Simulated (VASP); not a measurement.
## GaSb: single point with PBE

GaSb:

```xyz
2
Lattice="-0.0763 3.0659 3.0659 3.0659 -0.0763 3.0659 2.9895 2.9895 0.0000" Properties=species:S:1:pos:R:3 pbc="T T T"
Ga    0.0000    0.0000   -0.0203
Sb    1.4948    1.4948    1.5532
```

The cell was built by a generator and needn't be a form met in nature.

The cell isn't the ideal one: shear_xy strain -5.0%.

- Program: VASP 6.6.1
- Task: single point
- Functional: PBE
- Potentials or basis: VASP PAW PBE potentials, release 64 (Ga_d, Sb)
- Cutoff: 520 eV
- k mesh: 8 × 8 × 8
- Occupations: fermi-dirac, width 0.02 eV
- Spin: no spin polarisation
- Dipole correction: no
- Further INCAR settings: ALGO = Normal; EDIFF = 1e-06; NBANDS = 16

```yaml
Pressure: 2.1 GPa
Largest_force: 0.051 eV/Å
Band_gap_on_the_k_mesh: 0.08 eV, indirect (least direct gap 0.11 eV)
```

Forces on the atoms (eV/Å):
```
Ga   0.000  0.000 -0.051
Sb   0.000  0.000  0.051
```

Stress tensor (GPa, compression positive):
```
2.14 2.02 0.00
2.02 2.14 0.00
0.00 0.00 2.06
```

Levels at points of the mesh, in eV from the valence-band top:
```tsv
k point	band 5	band 6	band 7	band 8	band 9	band 10	band 11	band 12	band 13	band 14
(0.00, 0.00, 0.00)	-15.06	-11.52	-0.26	-0.25	0.00	0.11	2.49	2.76	2.91	5.74
(0.50, 0.00, 0.00)	-15.06	-10.00	-6.44	-1.19	-1.03	0.52	3.70	3.83	6.51	8.85
(0.50, 0.50, 0.00)	-15.05	-9.10	-6.87	-2.88	-2.37	0.63	1.39	8.44	8.69	9.93
(0.00, 0.00, 0.50)	-15.06	-9.81	-6.39	-1.39	-1.28	0.08	3.51	3.64	6.27	9.21
(0.50, 0.00, 0.50)	-15.05	-9.08	-6.86	-2.64	-2.63	0.82	1.18	8.39	8.43	9.98
```

Wall time 43 s on 1 thread of Intel(R) Xeon(R) Platinum 8559C (Emerald Rapids), on a shared host, peak memory 0.23 GiB.

Caveat: spin-orbit coupling is left out, which moves the levels of the heavy elements. A k mesh can miss the band edges.
